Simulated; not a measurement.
# Settings compared: EuCl$_{2}$

Run with:

```bash
dft run input.yaml --threads 1 --pin off --max-ram 2560MiB --backend cpu --events-out ev --progress --plain --runs-dir out
```

input.yaml:

```yaml
crystal:
  lattice:
    - [3.49653766, 3.49653766, 0.0]
    - [-3.49653766, 3.49653766, 0.0]
    - [0.0, 0.0, 6.99307532]
  atoms:
    - { symbol: Eu, position: [0.0, 0.0, 0.0], spin: 6.9 }
    - { symbol: Eu, position: [0.5, 0.5, 0.5], spin: 6.9 }
    - { symbol: Cl, position: [0.5, 0.0, 0.25] }
    - { symbol: Cl, position: [0.0, 0.5, 0.75] }
    - { symbol: Cl, position: [0.5, 0.0, 0.75] }
    - { symbol: Cl, position: [0.0, 0.5, 0.25] }
kpoints:
  mp_grid: { grid: [4, 4, 3], shift: [0, 0, 0] }
magnetization:
  spin_polarized: true
scf:
  occupations: { method: fermi_dirac }
hamiltonian:
  pseudopotentials: { kind: paw }
  xc: lda
  hubbard:
    projectors: all-electron-ortho-atomic
    sites: [{ species: Eu, l: f, u_eff: 6.42 }]
basis:
  ecutwfc: 420
output:
  forces: true
  stress: true
  eigenvalues: true
  write_density: true
  write_potential: true
  elf: true
  volumetric_format: npy
relax:
  max_steps: 40
  cell: {}
```

Origin of the cell: a known structure type with other elements, at an estimated volume, so it need not be a known compound.

The smearing width isn't typed, so it takes its default of 0.1 eV.

Output of this run (shortened):

```
Eu: projections on atomic orbitals take those of the free atom [Kr 4d10] 4f7 5s2 5p6 5d0 6s2, of charge +0.00 (hamiltonian.pseudopotentials.projection_atoms); the dataset's partial waves leav […]
Cl: projections on atomic orbitals take those of the free atom [Ne] 3s2 3p5, of charge +0.00 (hamiltonian.pseudopotentials.projection_atoms); the dataset's partial waves leave at most 2.1e-7 […]
Pseudopotentials: kind: paw
Pseudopotential: Eu, paw, valence charge 17, recommended cutoff 420 eV (normal), Eu.paw
Pseudopotential: Cl, paw, valence charge 7, recommended cutoff 420 eV (normal), Cl.paw
Functional definition: SPW92
  exchange = slater_x
  correlation = pw_c
Crystal: 6 atoms, lattice volume = 170.992 Å³
Basis set: ecut = 420 eV, 3347 PW (Γ)
Bands: 46, of which v1, the nominal top of the filled ones, is band 31 counted from 1 (30 counted from 0)
Symmetry: 32 space group operations
Space group: Fm-3m (ITA 225), of the structure as read, at distance tolerance 5.6e-5 Å
Magnetic group: BNS 225.116 (UNI 1618), of the structure as read, at distance tolerance 5.6e-5 Å
[… 8 lines left out …]
Initial density: superposition of atomic densities (chi_scale 0.1, normalization cell)
Starting moments: Σ|m| = 13.8 μB on 2 of 6 sites
Functional: x = slater, c = lda
SCF iter   1: F=—  HF=-21318.823893 eV  Δρ=2.29e-1  dr2=6.30e0  dr2_m=6.16e1  M=14.000 μB ∫|m|=14.459 μB
SCF iter   2: F=—  HF=-21303.752740 eV  Δρ=4.00e-2  dr2=1.54e0  dr2_m=1.09e0  M=14.000 μB ∫|m|=14.296 μB  defer=105
SCF iter   3: F=—  HF=-21310.284377 eV  Δρ=8.54e-3  dr2=2.92e-1  dr2_m=1.89e-2  M=14.000 μB ∫|m|=14.234 μB  defer=98
SCF iter   4: F=—  HF=-21315.000793 eV  Δρ=5.19e-3  dr2=4.30e-2  dr2_m=1.69e-2  M=14.000 μB ∫|m|=14.215 μB  defer=99
SCF iter   5: F=—  HF=-21319.285835 eV  Δρ=4.72e-3  dr2=2.93e-2  dr2_m=8.78e-3  M=14.000 μB ∫|m|=14.199 μB  defer=96
[… 2 lines left out …]
SCF iter   8: F=—  HF=-21321.568358 eV  Δρ=1.08e-3  dr2=3.29e-4  dr2_m=1.20e-3  M=14.000 μB ∫|m|=14.176 μB  defer=94
SCF iter   9: F=—  HF=-21321.568867 eV  Δρ=1.68e-4  dr2=3.85e-5  dr2_m=1.94e-5  M=14.000 μB ∫|m|=14.177 μB  defer=94
SCF iter  10: F=—  HF=-21321.568890 eV  Δρ=2.25e-5  dr2=5.38e-6  dr2_m=8.81e-8  M=14.000 μB ∫|m|=14.178 μB  defer=94
SCF iter  11: F=—  HF=-21321.568896 eV  Δρ=5.09e-6  dr2=2.18e-7  dr2_m=1.20e-9  M=14.000 μB ∫|m|=14.178 μB  defer=94
SCF iter  12: F=-21321.568896 eV  HF=-21321.568896 eV  Δρ=2.36e-6  dr2=3.09e-8  dr2_m=2.56e-9  M=14.000 μB ∫|m|=14.178 μB
relax step   1: F+E_penalty+E_count = -21321.568896 eV  Δ(F+E_penalty+E_count) = +0.000e0 eV  max|allowed force component| = 2.602e-18 eV/Å  Δτ_max = 0.0000 Å  P = -3.775 GPa  Ω = 170.992 Å³ […]
relax step   2: F+E_penalty+E_count = -21321.787175 eV  Δ(F+E_penalty+E_count) = -2.183e-1 eV  max|allowed force component| = 4.915e-18 eV/Å  Δτ_max = 0.0000 Å  P = +0.462 GPa  Ω = 153.009 Å³ […]
relax step   3: F+E_penalty+E_count = -21321.788494 eV  Δ(F+E_penalty+E_count) = -1.319e-3 eV  max|allowed force component| = 2.891e-18 eV/Å  Δτ_max = 0.0000 Å  P = -0.089 GPa  Ω = 154.784 Å³ […]
relax step   4: F+E_penalty+E_count = -21321.788691 eV  Δ(F+E_penalty+E_count) = -1.970e-4 eV  max|allowed force component| = 3.759e-18 eV/Å  Δτ_max = 0.0000 Å  P = -0.001 GPa  Ω = 154.495 Å³ […]
relax step   5: F+E_penalty+E_count = -21321.783197 eV  Δ(F+E_penalty+E_count) = +5.494e-3 eV  max|allowed force component| = 2.891e-18 eV/Å  Δτ_max = 0.0000 Å  P = -0.016 GPa  Ω = 154.495 Å³  stress off target by 1.58e-2 GPa […]
WARN: a single-point calculation of the run's input, under the relaxation's own `scf.mixing.negative_modes` where the relaxation goes by `scf.lower_state_search: light` itself or types `scf.m […]
SCF 1 converged in 12 iterations: F = -21321.783197 eV  dr2 = 2.72e-8
SCF converged after 7 iterations
Magnetization: 14.0000 μB (38.0000 up, 24.0000 down)
Absolute magnetization: 14.1719 μB (∫|ρ↑−ρ↓|, with the PAW one-centre terms)
Spin contamination: 0.0119 ħ² per cell (⟨S²⟩ above its minimum at these occupations)
Per-site moments (μB) at R_I (Å): [(6.866852, 1.207552), (6.866852, 1.207552), (-0.015067, 1.207552), (-0.015067, 1.207552), (-0.015067, 1.207552), (-0.015067, 1.207552)]
Free energy (F): -21321.783197 eV
Harris-Foulkes:  -21321.783197 eV  (|F-HF|=3.64e-12)
Internal energy: -21321.783197 eV  (E = F + TS)
E sigma→0 (E₀):  -21321.783197 eV
Entropy (-TS):   -0.000000 eV (-0.000 meV/atom)
Fermi energy:    8.064015 eV
--- Per-component energies (eV) ---
  E_band       = -149.626659
  E_kinetic    = 1347.299126
  E_local      = -5377.557605  (includes V_loc(G=0)·N_el)
  E_nonlocal   = 1100.965822
  E_hartree    = 2088.730832
  E_xc         = -774.682078
  E_vxc        = -890.463678  (∫ρ·V_xc dr)
  E_hubbard    = 0.172438  (on-site DFT+U / exact-exchange correction)
  E_vhub       = -44.644982  (the Hubbard potential's part of the band-sum identity)
  E_paw        = -14889.958656  (= ΣΔE_a)
  E_vpaw       = -462.687471  (= ΣTr[D̂ρ^β])
  E_aug_tail   = 0.000393  (compensation charges beyond the density's cutoff)
  E_ewald      = -4819.785211
  E_core_change = 3.031744  (= ΣΔE_core)
  E_smearing   = -0.000000  (= −TS)
  Σ components = -21321.783197   (vs F -21321.783197, Δ=0.00e0)
--- Forces (eV/Å), atoms counted from 1 ---
  atom   1  Eu     0.000000     0.000000     0.000000
  atom   2  Eu    -0.000000    -0.000000     0.000000
  atom   3  Cl    -0.000000     0.000000     0.000000
  atom   4  Cl    -0.000000     0.000000    -0.000000
  atom   5  Cl    -0.000000    -0.000000    -0.000000
  atom   6  Cl    -0.000000    -0.000000    -0.000000
  max |Σ_I F_I| component: 6.07e-18 eV/Å
--- Stress (GPa, compression-positive) ---
       -0.015616      -0.000000       0.000000
        0.000000      -0.015616       0.000000
        0.000000       0.000000      -0.015816
  P = ⅓ Tr σ = -0.0157 GPa (-0.157 kbar)
--- Relaxed structure (4 steps of the walk, 4 accepted, 1 SCFs on fresh bases) ---
  F+E_penalty+E_count = -21321.783197 eV   max|allowed force component| = 2.891e-18 eV/Å   (the final SCF, on the basis selected at the relaxed cell)
  cell:  # Å, volume = 154.4947 Å³
    - [3.380100, 3.380100, 0.0]
    - [-3.380100, 3.380100, 0.0]
    - [0.0, 0.0, 6.761213]
  atoms:
    - { symbol: Eu, position: [0.0, 0.0, 0.0] }
    - { symbol: Eu, position: [0.5, 0.5, 0.500000] }
    - { symbol: Cl, position: [0.5, 0.0, 0.250000] }
    - { symbol: Cl, position: [0.0, 0.5, 0.750000] }
    - { symbol: Cl, position: [0.5, 0.0, 0.750000] }
    - { symbol: Cl, position: [0.0, 0.5, 0.250000] }
```

The same input was run again with these changes:

1. `hamiltonian.hubbard` { projectors: all-electron-ortho-atomic, sites: [{ species: Eu, l: f, u_eff: 6.42 }] } → { sites: [{ species: Eu, l: f, u_eff: 1.0 }], double_counting: fll }; `kpoints.mp_grid.shift` [0, 0, 0] → [0.5, 0.5, 0.5]
2. `basis.xc_grid` default → 2
3. `hamiltonian.xc` lda → r2scan; `scf.lower_state_search` default → "off"
4. `relax.max_steps` 40 → 2; `scf.max_iter` default → 60

| run | end | SCF iterations | volume (Å³/atom) | max force component (eV/Å) | moment (μB) | ΔE(σ→0) (meV/atom) |
| --- | --- | --- | --- | --- | --- | --- |
| base | converged | 51 | 25.75 | 0.000 | 14.00 | 0 |
| 1 | converged | 55 | 25.37 | 0.000 | 14.00 | – |
| 2 | converged | 51 | 25.75 | 0.000 | 14.00 | 0.00 |
| 3 | converged | 32 | 28.20 | 0.000 | 14.00 | – |
| 4 | relaxation steps ran out | 25 | – | – | – | – |

Energies are compared only where functional, datasets, charge and starting cell are the same.

Caveats of the base run: no spin-orbit coupling, though heavy elements are present; one start, so the magnetic state may not be the lowest; the end state was compared with a single point and may differ; the relaxation held the start's symmetry, so the end may be a saddle point.

Run 3: the cutoff lies below the datasets' advice.

The base run ran for 2.8 min on 1 thread of Arm Neoverse N1, with other jobs on the host, peak memory 0.56 GiB, from the program's own first density.
